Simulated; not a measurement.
# ZrAs (P6/mmm): settings compared, part 2 of 2

The steps go on from the part before.

**3. Relaxation of cell and atoms, PBEsol+D4**

Contents of input.yaml:

```yaml
crystal:
  lattice:
    - [3.1038, 0.0, 0.0]
    - [-1.5519, 2.68797, 0.0]
    - [0.0, 0.0, 5.40108]
  atoms:
    - { symbol: Zr, position: [0.0, 0.0, 0.0] }
    - { symbol: As, position: [0.0, 0.0, 0.5] }
hamiltonian:
  xc: pbesol
  pseudopotentials: { kind: paw }
  dispersion: d4
kpoints:
  mp_grid: { grid: [10, 10, 5] }
scf:
  occupations: { method: fermi_dirac, width: 0.05 }
output:
  forces: true
  stress: true
  eigenvalues: true
relax:
  f_tol: 0.01
  max_steps: 40
  cell: { stress_tol: 0.05 }
```

Potentials or basis: built-in PAW.

Run with:

```
$ dft run input.yaml --threads 2 --pin off --max-ram 5632MiB --backend cpu --events-out ev --progress --plain --runs-dir out
```

What it wrote:

```text
Warning: RAYON_NUM_THREADS=2 ignored (pool sized by the plan → 2); use --threads N
Engine: dft, x86_64-unknown-linux-gnu
Pseudopotentials: kind: paw
Pseudopotential: Zr, paw, valence charge 12, recommended cutoff 420 eV (normal), Zr.paw
Pseudopotential: As, paw, valence charge 15, recommended cutoff 420 eV (normal), As.paw
Functional definition: PBEsol
  exchange = pbesol_x
  correlation = pbesol_c
Crystal: 2 atoms, lattice volume = 45.061 Å³
Basis set: ecut = 420 eV, 895 PW (Γ), exchange–correlation on 48×48×80 points (8 copies of the dense FFT grid, shifted against one another)
Bands: 18, of which v1, the nominal top of the filled ones, is band 14 counted from 1 (13 counted from 0)
Symmetry: 24 space group operations
Space group: P6/mmm (ITA 191), of the structure as read, at distance tolerance 3.6e-5 Å
k-points: 42 of 500
Non-local potential: Zr, projectors of the file, l = 0: 3, l = 1: 2, l = 2: 2, l = 3: 2
Non-local potential: As, projectors of the file, l = 0: 2, l = 1: 2, l = 2: 3, l = 3: 1
PAW form: soft (Blöchl's): semilocal exchange-correlation on the pseudo side does not see the compensation charge
PAW frozen core: Zr, regenerated for the run's functional, and the local potential with it (the file was generated under x = pbe(κ = 0.804, μ = 0.2195149727645171), c = pbe(β = 0.06672455060314922))
PAW frozen core: As, regenerated for the run's functional, and the local potential with it (the file was generated under x = pbe(κ = 0.804, μ = 0.2195149727645171), c = pbe(β = 0.06672455060314922))
PAW one-centre angular grid: Zr, 590 points (default); XC on 64 Gauss nodes
PAW one-centre angular grid: As, 590 points (default); XC on 64 Gauss nodes
[... 89 lines left out ...]
  E_hartree    = 1108.087115
  E_xc         = -239.655470
  E_vxc        = -270.242059  (∫ρ·V_xc dr)
  E_paw        = -4692.727649  (= ΣΔE_a)
  E_vpaw       = 150.247253  (= ΣTr[D̂ρ^β])
  E_aug_tail   = 0.000029  (compensation charges beyond the density's cutoff)
  E_ewald      = -2720.986811
  E_disp       = -0.377195  (pairwise vdW)
  E_core_change = 1.132149  (= ΣΔE_core)
  E_smearing   = -0.016884  (= −TS)
  E_closure    = 0.000000  (closes the sum)
  Σ components = -8941.678428   (vs F -8941.678428, Δ=0.00e0)
--- Forces (eV/Å), atoms counted from 1 ---
  atom   1  Zr     0.00000000     0.00000000     0.00000000
  atom   2  As     0.00000000    -0.00000000     0.00000000
  max |Σ_I F_I| component: 3.24e-30 eV/Å
--- Stress (GPa, compression-positive) ---
       -0.004621      -0.000000       0.000000
        0.000000      -0.004621       0.000000
        0.000000       0.000000       0.005389
  P = ⅓ Tr σ = -0.0013 GPa (-0.013 kbar)
--- Band table (eV; the first three rows and the last of 42) ---
  k-point 0: bands = ["-35.5760", "-22.8876", "-22.8876", "-22.7164", "-22.7164", "-22.7024", "-13.7931", "-13.0099", "-13.0099", "-0.1836", "9.3085", "9.5444", "14.3155", "14.3155", "15.1053", "16.9286", "16.9286", "17.7372"]
  k-point 1: bands = ["-35.5758", "-22.8876", "-22.8876", "-22.7164", "-22.7164", "-22.7041", "-13.7952", "-13.0097", "-13.0097", "-0.0477", "8.2128", "10.0436", "14.3197", "14.3197", "16.0246", "16.4326", "16.4326", "18.4292"]
  k-point 2: bands = ["-35.5755", "-22.8876", "-22.8876", "-22.7164", "-22.7164", "-22.7068", "-13.7985", "-13.0094", "-13.0094", "0.1944", "7.2099", "10.2104", "14.3266", "14.3266", "16.0249", "16.0249", "17.4626", "19.1942"]
  k-point 41: bands = ["-35.3766", "-22.8764", "-22.8686", "-22.7265", "-22.7241", "-22.6886", "-13.9514", "-13.7258", "-13.5689", "3.9610", "8.6761", "9.7941", "10.5832", "12.7405", "13.2569", "14.4394", "15.1654", "19.4837"]
--- Relaxed structure (5 steps of the walk, 4 accepted, 1 SCFs on fresh bases) ---
  F+E_penalty+E_count = -8941.67842789 eV   max|allowed force component| = 8.312e-31 eV/Å   (the final SCF, on the basis selected at the relaxed cell)
  cell:  # Å, volume = 42.3943 Å³
    - [3.0342230931577783, 0.0, 0.0]
    - [-1.5171115465788891, 2.6277142794240334, 0.0]
    - [0.0, 0.0, 5.317188242534355]
  atoms:
    - { symbol: Zr, position: [-5.914618433389779e-38, -2.7988274934183867e-37, 0.0] }
    - { symbol: As, position: [5.914618433389778e-38, 2.7988274934183867e-37, 0.5] }
```

It took 14 s on 2 threads of Intel Xeon at 2.50GHz (Skylake/Cascade Lake), shared host; peak memory 0.4 GiB.

What came out:

* Free energy: -8941.6784 eV
* Relaxed volume: 21.20 Å³/atom
* Relaxed cell: a = 3.034 Å, b = 3.034 Å, c = 5.317 Å, α = 90.00°, β = 90.00°, γ = 120.00°
* Space group after relaxing (to 0.05 Å): P6/mmm (No. 191)
* Energy gained by relaxing: 20.5 meV/atom
* Ionic steps: 5
* Pressure after relaxing: 0.0 GPa
* Band gap on the k mesh: none (metal or under the smearing width)

The path:
| step | energy change (eV) | largest force (eV/Å) | volume (Å³) |
| --- | --- | --- | --- |
| 1 | 0.0000 | 0.0000 | 45.06 |
| 2 | -0.0409 | 0.0000 | 42.61 |
| 3 | -0.0413 | 0.0000 | 42.37 |
| 4 | -0.0413 | 0.0000 | 42.39 |
| 5 | -0.0410 | 0.0000 | 42.39 |

Final structure:
```yaml
crystal:
  lattice:
    - [3.03422, 0.00000, 0.00000]
    - [-1.51711, 2.62771, 0.00000]
    - [0.00000, 0.00000, 5.31719]
  atoms:
    - { symbol: Zr, position: [0.00000, 0.00000, 0.00000] }
    - { symbol: As, position: [0.00000, 0.00000, 0.50000] }
```

Caveat: the plane-wave basis is chosen anew once the cell has moved, so the energies of steps on either side of that aren't comparable; pairwise dispersion overbinds metals, which lowers pressure and volume; the PAW data sets come from PBE, with cores solved anew for the run's functional, which leaves a small shift of forces and pressure.

**4. Relaxation of cell and atoms, RPBE+D3(BJ)**

Changes to input.yaml since step 3:

```diff
@@ -9,5 +9,5 @@
 hamiltonian:
-  xc: pbesol
+  xc: rpbe
   pseudopotentials: { kind: paw }
-  dispersion: d4
+  dispersion: d3bj
 kpoints:
```

Potentials or basis: built-in PAW.

Run with:

```
$ dft run input.yaml --threads 2 --pin off --max-ram 5632MiB --backend cpu --events-out ev --progress --plain --runs-dir out
```

What it wrote:

```text
Warning: RAYON_NUM_THREADS=2 ignored (pool sized by the plan → 2); use --threads N
[... 4 set-up lines as earlier in the session ...]
Functional definition: RPBE
  parameter kappa = 0.804
  parameter beta = 0.06672455060314922
  exchange = rpbe_x(kappa = kappa, mu = beta*pi^2/3)
  correlation = pbe_c(beta = beta)
Crystal: 2 atoms, lattice volume = 45.061 Å³
Basis set: ecut = 420 eV, 895 PW (Γ), exchange–correlation on 48×48×80 points (8 copies of the dense FFT grid, shifted against one another)
Bands: 18, of which v1, the nominal top of the filled ones, is band 14 counted from 1 (13 counted from 0)
[... 2 set-up lines as earlier in the session ...]
k-points: 42 of 500
[... 9 set-up lines as earlier in the session ...]
Functional: x = rpbe, c = pbe(β = 0.06672455060314922)
SCF iter   1: F=—  HF=-9057.249609 eV  |F-HF|=—  |Δ(HF+E_count)|=         —  Δρ=3.25e-3  dr2=4.34e-3  ethr=1.77e-3  ⟨swp⟩=5.3  Hψ=3175  notcnv=0
preconditioner: auto → Kerker (q_TF=auto, 2.505 Å⁻¹)  [metal: Δε(μ)=0.074 eV  Ē_g=6.439 eV  σ=0.050 eV  W_gap=0.34  n_scr=10 (ndim 8)  ℏωp=16.6 eV  f_vac=0.000  D(μ)=2.10/eV (n_scr^D=22)]
SCF iter   2: F=—  HF=-9057.249014 eV  |F-HF|=—  |Δ(HF+E_count)|=   5.94e-4  Δρ=2.08e-3  dr2=1.66e-3  ethr=1.61e-5  ⟨swp⟩=2.6  Hψ=1569  notcnv=0
SCF iter   3: F=—  HF=-9057.249114 eV  |F-HF|=—  |Δ(HF+E_count)|=   9.92e-5  Δρ=5.97e-4  dr2=3.61e-4  ethr=6.15e-6  ⟨swp⟩=3.0  Hψ=1291  notcnv=0
SCF iter   4: F=—  HF=-9057.249052 eV  |F-HF|=—  |Δ(HF+E_count)|=   6.18e-5  Δρ=2.08e-4  dr2=1.54e-5  ethr=1.34e-6  ⟨swp⟩=2.0  Hψ=1244  notcnv=0
SCF iter   5: F=—  HF=-9057.249055 eV  |F-HF|=—  |Δ(HF+E_count)|=   2.95e-6  Δρ=4.86e-5  dr2=1.16e-6  ethr=5.69e-8  ⟨swp⟩=2.0  Hψ=925  notcnv=0
SCF iter   6: F=-9057.249055 eV  HF=-9057.249055 eV  |F-HF|=2.43e-8  |Δ(HF+E_count)|=   2.64e-7  Δρ=1.25e-5  dr2=7.89e-8  ethr=3.70e-10  ⟨swp⟩=3.2  Hψ=2890  notcnv=0
[... 94 lines left out ...]
SCF converged after 6 iterations
Free energy (F): -9058.201386 eV
Harris-Foulkes:  -9058.201386 eV  (|F-HF|=0.00e0)
Internal energy: -9058.188127 eV  (E = F + TS)
E sigma→0 (E₀):  -9058.194756 eV
Entropy (-TS):   -0.013259 eV (-6.630 meV/atom)
Fermi energy:    17.537522 eV
--- Per-component energies (eV) ---
  E_band       = -185.720541
  E_kinetic    = 449.944918
  E_local      = -1923.444267  (includes V_loc(G=0)·N_el)
  E_nonlocal   = -590.406758
  E_hartree    = 1000.383252
  E_xc         = -246.271173
  E_vxc        = -277.109107  (∫ρ·V_xc dr)
  E_paw        = -4801.392375  (= ΣΔE_a)
  E_vpaw       = 154.528127  (= ΣTr[D̂ρ^β])
  E_aug_tail   = 0.000032  (compensation charges beyond the density's cutoff)
  E_ewald      = -2939.530834
  E_disp       = -7.159139  (pairwise vdW)
  E_core_change = -0.311782  (= ΣΔE_core)
  E_smearing   = -0.013259  (= −TS)
  E_closure    = 0.000000  (closes the sum)
  Σ components = -9058.201386   (vs F -9058.201386, Δ=0.00e0)
--- Forces (eV/Å), atoms counted from 1 ---
  atom   1  Zr     0.00000000     0.00000000     0.00000000
  atom   2  As    -0.00000000    -0.00000000     0.00000000
  max |Σ_I F_I| component: 7.40e-32 eV/Å
--- Stress (GPa, compression-positive) ---
       -0.004745      -0.000000       0.000000
        0.000000      -0.004745       0.000000
        0.000000       0.000000      -0.003605
  P = ⅓ Tr σ = -0.0044 GPa (-0.044 kbar)
--- Band table (eV; the first three rows and the last of 42) ---
  k-point 0: bands = ["-31.0490", "-18.6546", "-18.6546", "-18.4837", "-18.4555", "-18.4555", "-9.3076", "-7.7001", "-7.7001", "2.3955", "12.8114", "13.9601", "18.8881", "18.8881", "19.2078", "22.7997", "22.7997", "24.7497"]
  k-point 1: bands = ["-31.0486", "-18.6546", "-18.6546", "-18.4866", "-18.4555", "-18.4555", "-9.3156", "-7.6998", "-7.6998", "2.5733", "11.8123", "14.1858", "18.8915", "18.8915", "20.3513", "22.4762", "22.4762", "25.2900"]
  k-point 2: bands = ["-31.0480", "-18.6546", "-18.6546", "-18.4912", "-18.4556", "-18.4556", "-9.3283", "-7.6993", "-7.6993", "2.8929", "10.6535", "14.2892", "18.8969", "18.8969", "22.1183", "22.1183", "22.1810", "26.0453"]
  k-point 41: bands = ["-30.4623", "-18.6276", "-18.6057", "-18.4856", "-18.4783", "-18.4392", "-9.8333", "-9.3394", "-8.7332", "8.7704", "12.0406", "13.3053", "15.1783", "17.3353", "17.8200", "18.7872", "19.3889", "24.2821"]
--- Relaxed structure (7 steps of the walk, 7 accepted, 1 SCFs on fresh bases) ---
  F+E_penalty+E_count = -9058.20138592 eV   max|allowed force component| = 3.698e-32 eV/Å   (the final SCF, on the basis selected at the relaxed cell)
  cell:  # Å, volume = 33.6549 Å³
    - [2.7503165058341588, 4.479574080277402e-34, 0.0]
    - [-1.3751582529170794, 2.381843962500034, 0.0]
    - [0.0, 0.0, 5.137500911649338]
  atoms:
    - { symbol: Zr, position: [-2.0522491471503172e-36, -3.4985343667729724e-36, 0.0] }
    - { symbol: As, position: [2.0522491471503172e-36, 3.4985343667729724e-36, 0.49999999999999994] }
```

It took 19 s on 2 threads of Intel Xeon at 2.50GHz (Skylake/Cascade Lake), shared host; peak memory 0.39 GiB.

What came out:

| Property | Result |
| --- | --- |
| Free energy | -9058.2014 eV |
| Relaxed volume | 16.83 Å³/atom |
| Relaxed cell | a = 2.750 Å, b = 2.750 Å, c = 5.138 Å, α = 90.00°, β = 90.00°, γ = 120.00° |
| Space group after relaxing (to 0.05 Å) | P6/mmm (No. 191) |
| Energy gained by relaxing | 476.2 meV/atom |
| Ionic steps | 8 |
| Pressure after relaxing | 0.0 GPa |
| Band gap on the k mesh | none (metal or under the smearing width) |

Step by step:
```tsv
step	energy change (eV)	largest force (eV/Å)	volume (Å³)
1	0.0000	0.0000	45.06
2	-0.6495	0.0000	39.35
3	-0.9308	0.0000	34.69
4	-0.9505	0.0000	33.32
5	-0.9533	0.0000	33.74
6	-0.9536	0.0000	33.66
7	-0.9536	0.0000	33.65
8	-0.9523	0.0000	33.65
```

Final structure:
```
Zr As
1.0
     2.75032    0.00000    0.00000
    -1.37516    2.38184    0.00000
     0.00000    0.00000    5.13750
Zr As
1 1
Direct
  0.00000 0.00000 0.00000
  0.00000 0.00000 0.50000
```

Caveat: the volume moved by over 15 %; the plane-wave basis is chosen anew once the cell has moved, so the energies of steps on either side of that aren't comparable; pairwise dispersion overbinds metals, which lowers pressure and volume; the PAW data sets come from PBE, with cores solved anew for the run's functional, which leaves a small shift of forces and pressure.

**5. Overview**

| level | gap on the mesh (eV) | pressure (GPa) | relaxed volume (Å³/atom) |
| --- | --- | --- | --- |
| PBEsol+D3(BJ) | none | 0.0 | 20.58 |
| PBEsol+D4 | none | 0.0 | 21.20 |
| RPBE+D3(BJ) | none | 0.0 | 16.83 |

Alike in all rows: task relaxation of cell and atoms; potentials or basis built-in PAW; no spin polarisation; cell relaxed; k mesh 10 × 10 × 5; cutoff (eV) 420; smearing fermi-dirac 0.05 eV.

Caveats: the plane-wave basis is chosen anew once the cell has moved, so the energies of steps on either side of that aren't comparable; pairwise dispersion overbinds metals, which lowers pressure and volume; the PAW data sets come from PBE, with cores solved anew for the run's functional, which leaves a small shift of forces and pressure; the volume moved by over 15 % (some runs).

Total energies depend on the potentials used, so only differences within one code and one set of settings carry meaning.
